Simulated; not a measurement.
This guess for BeZn3Te4 is about to be relaxed.

```
CELL_PARAMETERS angstrom
8.41000 0.00000 0.00000
0.00000 7.29000 0.00000
0.00000 0.00000 6.87000
ATOMIC_POSITIONS crystal
Be 0.50000 0.16670 0.50000
Be 0.00000 0.83330 0.00000
Zn 0.00000 0.16670 0.50000
Zn 0.75000 0.33330 0.00000
Zn 0.25000 0.33330 0.00000
Zn 0.50000 0.83330 0.00000
Zn 0.25000 0.66670 0.50000
Zn 0.75000 0.66670 0.50000
Te 0.25000 0.33330 0.37500
Te 0.75000 0.33330 0.37500
Te 0.00000 0.16670 0.87500
Te 0.50000 0.16670 0.87500
Te 0.75000 0.66670 0.87500
Te 0.25000 0.66670 0.87500
Te 0.00000 0.83330 0.37500
Te 0.50000 0.83330 0.37500
```

These are results of an electronic-structure code, DFT PBE, scalar-relativistic, plane waves, PAW, not measurements. Cutoff 420 eV, Gaussian smearing, Γ-centred meshes. Cell and atoms relax first on a coarse mesh, the cell is then made exact in the group found at 0.06 to 0.08 Å, and last on a converged mesh; the steps can't lower the symmetry of their start. No spin polarisation.

A guess keeps its type if space group and coordination stay and the shape of the cell changes little (axis ratios within about 15 %, angles within 6°); the volume may change.

Q: Will the relaxed cell still be of the starting type?

A: It keeps its type. The symmetry stays Pmn2_1 (No. 31). The volume per atom grows by 5.0 %, from 26.3 to 27.6 Å³. The shortest distance goes from 2.58 Å (Be–Te and Zn–Te) to 2.46 Å (Be–Te). Counting neighbours within 15 % of an atom's shortest distance, the start has Be 4, Te 4, Zn 4 and the end Be 4, Te 4, Zn 4.

The last run used a 4×4×4 mesh for its 16-atom cell and Gaussian smearing of 0.02 eV. Spin–orbit coupling, which can matter for Te, is left out. A later test with randomly moved atoms came back to the same energy, though modes that don't fit the test's cell weren't probed.

Timing: of two of the runs behind this (PBE cell relaxation; inputs of 16 atoms), the shorter took 2.1 min of wall time and the longer 8.7 min, on one thread of Intel Xeon 6975P-C (Granite Rapids). Launch command: `dft run input.yaml --threads 1 --pin off --max-ram 2560MiB --backend cpu --events-out ev --progress --plain --runs-dir out`. The hosts were shared with other jobs. The program was a development build.
